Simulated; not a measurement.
# CdGa$_{2}$Se$_{4}$, a known structure type with other elements, at an estimated volume

```
Ga Cd Se
1.0
     0.00000    5.90489    0.00000
     5.90489    0.00000    0.00000
     2.95244    2.95244   -5.33410
Ga Cd Se
2 1 4
Cartesian
  2.9524 2.9524 0.0000
  2.9524 5.9049 -2.6670
  0.0000 0.0000 0.0000
  4.5468 4.4877 -3.8405
  1.5353 4.3106 -1.4935
  7.2630 7.3221 -3.8405
  4.3696 1.5943 -1.4935
```

Method: LDA, no spin polarisation; PAW, plane waves to 420 eV, 5×5×5 Γ-centred mesh, fermi-dirac occupations (width 0.1 eV), atoms fixed.

**Question.** What is the formation energy?

**Answer.** -0.55 eV an atom against the elements' usual phases (free molecules for gases, crystals otherwise, with no correction for O₂ or N₂), so it is bound against them; other compounds may still compete. Relaxing would lower it.

**Question.** Where is the largest force?

**Answer.** The largest is on Se5 (and as large on other atoms): 0.27 eV/Å, components (0.18, 0.01, 0.20). It makes 88° with the line to a nearest neighbour, Ga2 at 2.43 Å.

**Question.** Metal or insulator? Give the gap.

**Answer.** The gap is 1.13 eV, direct at the points sampled. A semilocal functional usually gives too small a gap.

**Question.** What do density and ELF say about some of the short contacts?

**Answer.** Ga–Se at 2.43 Å: least valence density 0.48 e/Å³ and ELF 0.52 there. Cd–Se at 2.67 Å: least valence density 0.36 e/Å³ and ELF 0.27 there. Both are smooth PAW fields, read partly inside the augmentation spheres.

Origin: a known structure type with other elements, at an estimated volume, so it need not be a known compound.

Timing: the run behind this (7 atoms in its input) took 1.8 min on one thread (processor not recorded). The program was a development build.
